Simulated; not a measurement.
## Notes on TiCuS3

```
Cu Ti S
1.0
     6.29959    0.00000    0.00000
    -3.14980    5.45561    0.00000
    -3.14980    1.81854    5.81537
Cu Ti S
2 2 6
Cartesian
  0.0000 3.6371 0.3855
  0.0000 3.6371 5.4299
  -3.1498 5.4556 2.5546
  3.1498 1.8185 3.2607
  -1.2258 5.5839 4.2739
  -1.0731 1.6021 4.2739
  2.2989 3.7253 4.2739
  1.2258 1.6903 1.5414
  1.0731 5.6721 1.5414
  -2.2989 3.5489 1.5414
```

The numbers come from plane-wave PAW DFT: r2SCAN, no spin polarisation, 500 eV, 6×6×6 Γ-centred k points, fermi-dirac occupations (width 0.1 eV). Nothing was relaxed.

Is the cell too large or too small?

The pressure is -6.5 GPa (compression positive), so with the atoms held at these fractions the cell would first shrink; the forces are large, so a full relaxation may end otherwise.

Give the Bader charges.

Bader charges in e: Ti +1.85, Cu +0.76, S -0.87. In the mean Ti gives up most and S takes most.

What do density and ELF say about some of the short contacts?

Ti–S at 2.32 Å: least valence density 0.57 e/Å³ and ELF 0.42 there. Cu–S at 2.57 Å: least valence density 0.30 e/Å³ and ELF 0.21 there. Both are smooth PAW fields, read partly inside the augmentation spheres.

Is there a gap?

It is a metal, with about 9.1 states/eV a cell as the mean within 0.25 eV of the Fermi level, mostly S p (59 %) and Cu d (27 %).

Which atom feels the largest force, and which way?

The largest is on S6 (and as large on other atoms): 1.05 eV/Å, components (0.66, 0.42, 0.70). It makes 145° with the line to a nearest neighbour, Ti4 at 2.32 Å, pointing away from it.

Origin: a known structure type with other elements, at an estimated volume, so it need not be a known compound. Caveats: many states at the Fermi level without spin polarisation, so a magnetic state may lie lower.

The run behind this (10 atoms in its input) took 3.9 min on one thread (processor not recorded). The program was a development build.
